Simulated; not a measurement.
Computed with DFT PBE, scalar-relativistic, plane waves, PAW. Settings: cutoff 420 eV, Γ-centred meshes spaced at most about 0.3 Å⁻¹, and about 0.25 Å⁻¹ or finer for metals (2π included), Gaussian smearing. No spin polarisation.

These are static total energies at zero pressure.

Compare these two cells of HfO₃, each relaxed at this level.

A.

```yaml
crystal:
  lattice:
    - [3.07031, -3.14481, 0.00000]
    - [3.07031, 3.14481, 0.00000]
    - [0.00000, 0.00000, 3.93431]
  atoms:
    - { symbol: Hf, position: [0.72541, 0.27459, 0.25000] }
    - { symbol: Hf, position: [0.27459, 0.72541, 0.75000] }
    - { symbol: O, position: [0.11113, 0.88887, 0.25000] }
    - { symbol: O, position: [0.88887, 0.11113, 0.75000] }
    - { symbol: O, position: [0.18480, 0.42423, 0.25000] }
    - { symbol: O, position: [0.81520, 0.57577, 0.75000] }
    - { symbol: O, position: [0.42423, 0.18480, 0.75000] }
    - { symbol: O, position: [0.57577, 0.81520, 0.25000] }
```

B.

```yaml
crystal:
  lattice:
    - [4.51371, 0.00000, 0.00000]
    - [-2.25686, 3.90899, 0.00000]
    - [0.00000, 0.00000, 4.22630]
  atoms:
    - { symbol: Hf, position: [0.33333, 0.66667, 0.25000] }
    - { symbol: Hf, position: [0.66667, 0.33333, 0.75000] }
    - { symbol: O, position: [0.82429, 0.64858, 0.25000] }
    - { symbol: O, position: [0.17571, 0.82429, 0.75000] }
    - { symbol: O, position: [0.35141, 0.17571, 0.25000] }
    - { symbol: O, position: [0.17571, 0.35141, 0.75000] }
    - { symbol: O, position: [0.82429, 0.17571, 0.25000] }
    - { symbol: O, position: [0.64858, 0.82429, 0.75000] }
```

Question: Which form is favoured at zero pressure, and by what margin per atom?

Answer: A is lower, by 193 meV/atom. A has space group Cmcm (No. 63), 9.5 Å³/atom and no gap on its mesh; B has space group P6_3/mmc (No. 194), 9.3 Å³/atom and no gap. Counting O atoms around Hf (those within 1.25 times the shortest such distance or 1.15 times the sum of covalent radii, 1.27 where that leaves under three), A has Hf 11 and B has Hf 12. Both come from invented guesses. The lowest form computed isn't among them: it has space group P2_1/m (No. 11), 12.9 Å³/atom and lies 0.58 eV/atom below the best shown.

These runs have no spin–orbit coupling, which can matter for Hf. Cells relaxed within their symmetry can be saddle points. Some candidate types were left out of the draw beforehand, so a known form may be missing.
